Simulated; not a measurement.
Gradients and hyperfine constants around a point defect in TiO2 with Cr replacing Ti

Defect: Cr replacing Ti, cell charge -1, 36 atoms; a supercell of TiO2 (rutile type, P4_2/mnm) built from a structure deposited in the COD, with the ions relaxed around the defect (PBE).

Space group Pmmm (No. 47); a = 6.4944, b = 6.4944, c = 8.8722 Å.

```
site  Wyckoff  site symmetry       x       y       z
  Cr       1a            mmm  0.0000  0.0000  0.0000
 Ti2       2q            mm2  0.0000  0.0000  0.3292
 Ti4       1f            mmm  0.5000  0.5000  0.0000
 Ti5       2t            mm2  0.5000  0.5000  0.3333
 Ti7       2s            mm2  0.5000  0.0000  0.1645
 Ti8       1d            mmm  0.5000  0.0000  0.5000
Ti10       2r            mm2  0.0000  0.5000  0.1664
Ti11       1g            mmm  0.0000  0.5000  0.5000
 O13       2i            2mm  0.3043  0.0000  0.0000
 O14       4w            .m.  0.3052  0.0000  0.3337
 O16       2k            2mm  0.8033  0.5000  0.0000
 O17       4x            .m.  0.8032  0.5000  0.3338
 O19       4v            m..  0.5000  0.3050  0.1668
 O20       2p            m2m  0.5000  0.3046  0.5000
 O22       4u            m..  0.0000  0.8019  0.1682
 O23       2n            m2m  0.0000  0.8032  0.5000
```

One atom of each set is listed.

The numbers come from a DFT calculation (r2SCAN, plane waves and PAW, scalar-relativistic, collinear spin, 500 eV cutoff, Γ-centred 3×3×2 k-points, Fermi–Dirac smearing 0.01 eV, cell charge -1). Start moments as typed (μB): 3 on each Cr, none on the rest.

Conventions: |V_zz| ≥ |V_yy| ≥ |V_xx|, η = (V_xx − V_yy)/V_zz, C_Q = eQV_zz/h.

Moments used: Q(53Cr) = -150.0 mb; Q(17O) = -25.58 mb; Q(47Ti) = 302.0 mb.

A_iso = (2μ₀/3) g_e μB g_N μN ρ_s(0)/(2S h), the Fermi-contact part, from the all-electron spin density at the nucleus; none is given for heavy atoms that carry spin.

The last gradient column comes from a run on the pure host: its own cell of 6 atoms at the same lattice, r2SCAN, 7×7×11 k-points, ions relaxed with PBE. Small differences can come from the two k-meshes.

Task: What gradients do the nuclei at and around the defect feel?

Result: The cell carries 3 unpaired electrons (S = 3/2).

```tsv
site	atoms alike	distance (Å)	V_zz (10²¹ V/m²)	η	C_Q (MHz)	V_zz (η) in the pure host	m (μB)	A_iso (MHz)
Cr	1	0.00	0.95	0.13	-3.45	Ti -2.05 (0.10)	2.35	27.1 (53Cr)
O22	4	1.97	-3.36	0.94	2.08	-2.66 (0.88)	0.00	0.6 (17O)
O13	2	1.98	3.61	0.71	-2.23	-2.66 (0.88)	-0.01	2.5 (17O)
Ti2	2	2.92	-2.22	0.41	-16.2	-2.05 (0.10)	0.01	-1.2 (47Ti)
O16	2	3.49	-2.97	0.80	1.84	-2.66 (0.88)	0.00	0.3 (17O)
Ti7	2	3.56	-2.41	0.45	-17.6	-2.05 (0.10)	0.02	-0.2 (47Ti)
Ti10	2	3.57	1.62	0.03	11.9	-2.05 (0.10)	0.02	-0.5 (47Ti)
Ti8	1	5.50	-2.54	0.41	-18.5	-2.05 (0.10)	0.00	0.1 (47Ti)
O20	2	5.84	-2.82	0.83	1.75	-2.66 (0.88)	0.00	0.0 (17O)
```

The nearest sites are listed, then the nearest (where missing) and the farthest of each element, and those where the tensor moves most or the moment is largest: 9 of 16 sites, with |V_zz| up to 3.06 on the others.

Against the pure host, among the host's own atoms, the gradient tensor moves most on O22 at 1.97 Å, by 1.97 along its most changed direction (V_zz from -2.66 to -3.36); on O20, the farthest listed (5.84 Å), it moves by 0.16. On O13 and Ti10 the largest value lies along another axis than in the host, so the two V_zz can't be compared directly.

The impurity has 6 O at 1.97–1.98 Å.

The defect repeats with the cell of 36 atoms, so it feels its images. O16, Ti7, Ti10, Ti8 and O20 lie about as near to a second image as to the first, so V_zz and η there (zeros too) aren't those beside a lone defect. The relaxation keeps the site symmetry mmm of the start, so the impurity can't leave its site; a start off the site could end lower. A uniform background compensates the cell's charge. The program didn't check the stability of this electronic state in full, so a lower one may lie near. Where η is near 1 the sign of V_zz means little. At these positions the forces reach 0.3 eV/Å with r2SCAN. Semilocal functionals spread defect spins too far and underestimate core polarisation. Measured constants also hold orbital terms, which on transition-metal ions can be as large as the contact part and opposite in sign.

Cost: of two timed runs behind this (inputs of 6 to 36 atoms), the shorter took 23 s of wall time and the longer 40 s, on 1 to 4 threads of AMD EPYC 9R45 (Zen 5) or Arm Neoverse V2. Launch command of the longer: `dft run input.yaml --threads 4 --pin off --max-ram 8192MiB --backend cpu --events-out ev --progress --plain --runs-dir out`. The machines were shared, so the times are rough. The program was a development build.
